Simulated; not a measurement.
All numbers below come from DFT PBE, scalar-relativistic, plane waves, PAW. Settings: cutoff 420 eV, Γ-centred meshes spaced at most about 0.3 Å⁻¹, and about 0.25 Å⁻¹ or finer for metals (2π included), Gaussian smearing. Spin is collinear.

Each guess is relaxed in cell and atoms at zero pressure, on a coarse mesh first where it starts far from rest and then on a converged one. The steps can't lower the symmetry of the start, but it can rise. Energies are static (0 K, no zero-point motion).

Two unrelaxed guesses for ZrNbTe3:

A.

Space group P4mm (No. 99). a = 4.686 Å, b = 4.686 Å, c = 5.044 Å, α = 90.00°, β = 90.00°, γ = 90.00°
```json
{"atom": "Zr", "site": "1b", "symmetry": "4mm", "x": "0.5000", "y": "0.5000", "z": "0.5251"}
{"atom": "Nb", "site": "1a", "symmetry": "4mm", "x": "0.0000", "y": "0.0000", "z": "0.0000"}
{"atom": "Te", "site": "1b", "symmetry": "4mm", "x": "0.5000", "y": "0.5000", "z": "0.9509"}
{"atom": "Te", "site": "2c", "symmetry": "2mm.", "x": "0.5000", "y": "0.0000", "z": "0.4742"}
```

B.

Space group P-62m (No. 189). a = 6.081 Å, b = 6.081 Å, c = 4.642 Å, α = 90.00°, β = 90.00°, γ = 120.00°
```csv
atom,site,symmetry,x,y,z
Zr,1a,-62m,0.0000,0.0000,0.0000
Nb,1b,-62m,0.0000,0.0000,0.5000
Te,3f,m2m,0.3600,0.0000,0.0000
```

Question: Where do they end, and which end is lower?

Answer: A ends lower, by 0.86 eV/atom. A: P4mm at 22.1 Å³/atom → P4mm at 39.1 Å³/atom; B: P-62m at 29.7 Å³/atom → P-62m at 34.2 Å³/atom. Counting Te atoms around Nb and Zr (those within 1.25 times the shortest such distance or 1.15 times the sum of covalent radii; a plus sign parts nearer from farther groups; the shortest distance is added where it is long for a bond), the end of A has Zr 1+4, Nb 4 and the end of B has Zr 6, Nb 12 from 3.9 Å. End of A. Conventional cell: a = 5.175 Å, c = 7.293 Å. Around Zr lie 1 Te at 2.61 Å, 4 Te at 2.86 Å and 4 Nb at 3.66 Å; Nb is surrounded by 4 Te at 2.90 Å and 4 Zr at 3.66 Å; Te on a site of symmetry 4mm has 1 Zr at 2.61 Å; 1 more site not described. End of B. Conventional cell: a = 6.299 Å, c = 4.974 Å. Zr has 2 Nb at 2.49 Å, 3 Te at 3.05 Å and 3 Te at 3.25 Å; Nb has 2 Zr at 2.49 Å; around Te lie 1 Zr at 3.05 Å, 4 Te at 3.15 Å and 1 Zr at 3.25 Å.

Ends held by symmetry can be saddle points. No dispersion correction is applied, so the spacing and binding between layers, chains or molecules are poorly described (P4mm), and this can change margins and order among such cells. These runs have no spin–orbit coupling, which can matter for Te. The magnetic state reached may not be the lowest. Some candidate types were left out of the draw beforehand, so a known form may be missing.
